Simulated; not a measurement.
Is this Al₃GaN₄ structure stable?

The structure comes from a generated guess, relaxed at this level; another structure or a mixture of phases may lie lower.

The calculation used an electronic-structure code, DFT PBE, scalar-relativistic, plane waves, PAW. Cutoff 420 eV, Γ-centred 8×8×8 mesh (8-atom cell), Gaussian smearing of 0.02 eV, no spin polarisation.

```cif
data_structure
_symmetry_space_group_name_H-M 'I-42m'
_symmetry_Int_Tables_number 121
_cell_length_a 4.4392
_cell_length_b 4.4392
_cell_length_c 8.8748
_cell_angle_alpha 90.000
_cell_angle_beta 90.000
_cell_angle_gamma 90.000
_cell_volume 174.89
loop_
_atom_site_label
_atom_site_type_symbol
_atom_site_symmetry_multiplicity
_atom_site_Wyckoff_symbol
_atom_site_fract_x
_atom_site_fract_y
_atom_site_fract_z
_atom_site_occupancy
Al1 Al 4 d 0.00000 0.50000 0.25000 1
Al2 Al 2 b 0.50000 0.50000 0.00000 1
Ga1 Ga 2 a 0.00000 0.00000 0.00000 1
N1 N 8 i 0.75693 0.24307 0.37201 1
```

Energies over the elements count from the elements' standard structures at the same level (N₂ as a molecule), with no fitted energy shifts.

Question: These tests were run: energy against the elements; phonons on a 2×2×2 q mesh; elastic tensor. What do they show?

Answer:

| test | result |
| --- | --- |
| energy against the elements | −1.120 eV/atom |
| phonons on a 2×2×2 q mesh | no imaginary mode on the mesh |
| elastic tensor | least eigenvalue 130 GPa |

It fails none of these tests. Other phases of the system weren't compared here, so this isn't yet thermodynamic stability.

The run for the phonons used an 8×8×8 k mesh. The run for the elastic tensor used an 8×8×8 k mesh.

Wall times, where recorded: PBE single point (8 atoms), 2.4 s; PBE cell relaxation (8 atoms), 6.3 s; PBE elastic-constant run (8 atoms), 4.2 min; PBE phonon run, 8.5 min. They ran on 4 threads of Intel Xeon Platinum 8488C (Sapphire Rapids). Launch command: `dft run input.yaml --threads 4 --pin off --max-ram 8192MiB --backend cpu --events-out ev --progress --plain --runs-dir out`. The times give a sense of scale, and aren't a controlled comparison. The hosts were shared, so the times are rough. The program was a development build.
